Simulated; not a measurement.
# Th3N4

Method: PBE, scalar-relativistic; no spin polarisation; PAW, 420 eV, Γ-centred 8×8×8 mesh, 0.05 eV Gaussian smearing; PAW files: the program's generated set soft_2.

```yaml
crystal:
  lattice:
    - [1.93935, 1.11968, 9.16027]
    - [-1.93935, 1.11968, 9.16027]
    - [0.00000, -2.23937, 9.16027]
  atoms:
    - { symbol: Th, position: [0.00000, 0.00000, 0.00000] }
    - { symbol: Th, position: [0.22186, 0.22186, 0.22186] }
    - { symbol: Th, position: [0.77814, 0.77814, 0.77814] }
    - { symbol: N, position: [0.13257, 0.13257, 0.13257] }
    - { symbol: N, position: [0.86743, 0.86743, 0.86743] }
    - { symbol: N, position: [0.37693, 0.37693, 0.37693] }
    - { symbol: N, position: [0.62307, 0.62307, 0.62307] }
```

The start was a prototype's sites filled with these elements; the Crystallography Open Database holds the compound in this structure.

Elastic constants come from the stress of slightly strained cells with relaxed atoms, in GPa, Voigt order xx, yy, zz, yz, xz, xy in the Cartesian frame of the vectors above.

```
272.3 166.8  90.1  39.1   0.0   0.0
166.8 272.3  90.1 -39.1   0.0   0.0
 90.1  90.1 167.6   0.0   0.0   0.0
 39.1 -39.1   0.0  64.6   0.0   0.0
  0.0   0.0   0.0   0.0  64.6  39.1
  0.0   0.0   0.0   0.0  39.1  52.8
```

Task: Work out the Voigt, Reuss and Hill moduli.

Result: Voigt: K = (C11 + C22 + C33 + 2(C12 + C13 + C23))/9 = 156 GPa, G = (C11 + C22 + C33 − C12 − C13 − C23 + 3(C44 + C55 + C66))/15 = 61 GPa. Reuss, from the compliances S = C⁻¹: K = 139 GPa, G = 35 GPa. Hill means: K = 147 GPa, G = 48 GPa.

Task: And Young's modulus, Poisson's ratio, Pugh's ratio and the anisotropy?

Result: E = 9KG/(3K + G) = 130 GPa, ν = (3K − 2G)/(6K + 2G) = 0.35, K/G = 3.07 (over the 1.75 that Pugh's rule, made for metals, takes as the line between brittle and ductile), universal anisotropy index 5G_V/G_R + K_V/K_R − 6 = 3.7. The eigenvalues of C are 19.2, 26, 98, 117, 144, 490 GPa, all positive.

Task: What sound velocities and Debye temperature follow for a polycrystal?

Result: With a density of 10.46 g/cm³ (mean mass 107.4 u, 17.05 Å³/atom), K = 147.4 and G = 48.1 GPa from the unrounded constants, v_l = √((K + 4G/3)/ρ) = 4500 m/s and v_t = √(G/ρ) = 2140 m/s. The mean [(1/v_l³ + 2/v_t³)/3]^(−1/3) is 2410 m/s, and θ_D = (ħ/k_B)(6π²/V)^(1/3) v_m ≈ 280 K, with V the volume an atom. This is the low-temperature, elastic estimate.

The equation of state, an independent route, gives B0 = 138 GPa; its match is the Reuss value, 139 GPa, which holds for uniform pressure.

It ran for 5.2 min on 4 threads of Arm Neoverse V2 (shared host), peak memory 1 GiB.

Semilocal functionals underestimate band gaps, commonly by a third or more. These numbers lack spin–orbit coupling. For this crystal the k-mesh misses a band edge: under PBE at the relaxed cell a band path gives a gap of 1.45 eV where the mesh alone gives 1.50 eV, so gaps on the mesh are upper bounds.
